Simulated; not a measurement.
How settings move the G0W0 gap of TlCl (rocksalt)

Rocksalt TlCl, relaxed with r2SCAN; one-shot G0W0 without spin-orbit coupling. No spin polarisation. The prototype was imposed, so other structures may be more stable.

Space group Fm-3m (No. 225). a = 6.433 Å, b = 6.433 Å, c = 6.433 Å, α = 90.00°, β = 90.00°, γ = 90.00°
```tsv
atom	site	symmetry	x	y	z
Tl	4a	m-3m	0.0000	0.0000	0.0000
Cl	4b	m-3m	0.5000	0.0000	0.0000
```

Gaps are read over the mesh points alone. G0W0 values are finite-basis, finite-mesh values.

| start | potentials | frequency model | mesh | empty bands | screening cutoff (eV) | Kohn-Sham gap (eV) | G0W0 gap (eV) | rough cost |
| --- | --- | --- | --- | --- | --- | --- | --- | --- |
| PBE | PAW | contour deformation | 4×4×4 | 108 | 80 | 2.41 | 3.52 | 25 core-seconds |
| PBE | PAW | contour deformation | 4×4×4 | 250 | 140 | 2.41 | 3.72 | 80 core-seconds |
| PBE | PAW | contour deformation | 4×4×4 | 459 | 210 | 2.41 | 3.83 | 6 core-minutes |
| HSE06 | PAW | contour deformation | 4×4×4 | 250 | 140 | 3.16 | 4.16 | 4 core-minutes |
| LDA | PAW | contour deformation | 4×4×4 | 250 | 140 | 2.16 | 3.64 | 80 core-seconds |
| r2SCAN | PAW | contour deformation | 4×4×4 | 250 | 140 | 2.71 | 3.97 | 90 core-seconds |
| PBE | PAW | Godby-Needs pole | 4×4×4 | 250 | 140 | 2.41 | 3.68 | 90 core-seconds |
| PBE | PAW | contour deformation | 6×6×6 | 108 | 80 | 2.41 | 3.54 | 2.4 core-minutes |
| PBE | norm-conserving | contour deformation | 4×4×4 | 250 | 140 | 2.42 | 3.70 | 2.3 core-minutes |

G0W0 moves the gap on the mesh from 2.41 eV (PBE) to 3.83 eV (direct at L). Renormalisation factors Z lie between 0.72 and 0.82.

Raising bands and cutoff together moves the gap by +0.20 eV (80 to 140 eV), then +0.11 eV (140 to 210 eV); the last step is still large, so the basis limit isn't reached. Starting from HSE06 (3.16 eV against PBE's 2.41 eV) gives 4.16 eV, +0.44 eV from G0W0@PBE at the same screening cutoff. Starting from LDA (2.16 eV against PBE's 2.41 eV) gives 3.64 eV, -0.08 eV from G0W0@PBE at the same screening cutoff. Starting from r2SCAN (2.71 eV against PBE's 2.41 eV) gives 3.97 eV, +0.25 eV from G0W0@PBE at the same screening cutoff. The Godby-Needs plasmon pole differs from contour deformation by -0.04 eV. A 6×6×6 mesh in place of 4×4×4 changes the opening over PBE by +0.02 eV (the gap on the mesh by +0.02 eV). Norm-conserving potentials (wave cutoff 820 eV against 420 eV) shift the quasiparticle gap by -0.02 eV and the PBE gap by +0.01 eV. r2SCAN runs take a wave cutoff of 500 eV.

With a shallow d shell on the cation, G0W0 converges slowly in bands and cutoff, so these values are in doubt.
